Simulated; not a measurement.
LuP (zincblende), relaxed with r2SCAN: it is cubic, F-43m (No. 216); conventional cell a = 6.137 Å, 28.90 Å³ an atom. Around Lu lie 4 P at 2.66 Å; around P lie 4 Lu at 2.66 Å. The primitive cell holds 2 atoms in 57.80 Å³. The cell comes from a prototype generator: it can be a known phase or a hypothetical one. No magnetic order is allowed.

Computed values: PBE gives a gap of 1.68 eV and PBE0 (25 % exact exchange) 3.13 eV; one over PBE's mean ε∞ is 0.145. HSE06+SOC (4×4×4) gives a least gap of 2.34 eV, direct. r2SCAN's ε∞ is 6.29.

**Taking the gap as linear in the share of unscreened exchange, estimate the gap of the hybrid whose share is 1/ε∞.** The slope is (3.13 − 1.68)/0.25 = 5.80 eV per unit share, so E_g ≈ 1.68 + 5.80 × 0.145 = 2.52 eV. The run with that share gives 2.51 eV (6×6×6 mesh), -0.01 eV from the straight line.

**At what wavelength does absorption set in by HSE06+SOC, excitons left aside?** λ = 1239.84 eV nm/E: 530 nm for the least gap. The direct edge lies in the visible range.

**What refractive index and reflectivity at normal incidence follow, below the gap and above the phonons?** n = √6.29 = 2.508; R = ((n − 1)/(n + 1))² = (1.508/3.508)² = 18.5 % a face.

Only the levels marked +SOC include spin-orbit coupling.

The meshes of the hybrids are coarse, so their gaps aren't converged to the digits shown.

Timing: 9 timed runs behind this (inputs of 2 atoms) took 2.3 s to 4.2 min of wall time each (median 24 s), on 2 threads (processor not recorded). Of these: PBE band structure, 3.2 s; r2SCAN relaxation, 16 s; PBE relaxation, 16 s; PBE0 single point, 2.1 min. Each time covers all that its run computed. The program was a development build.
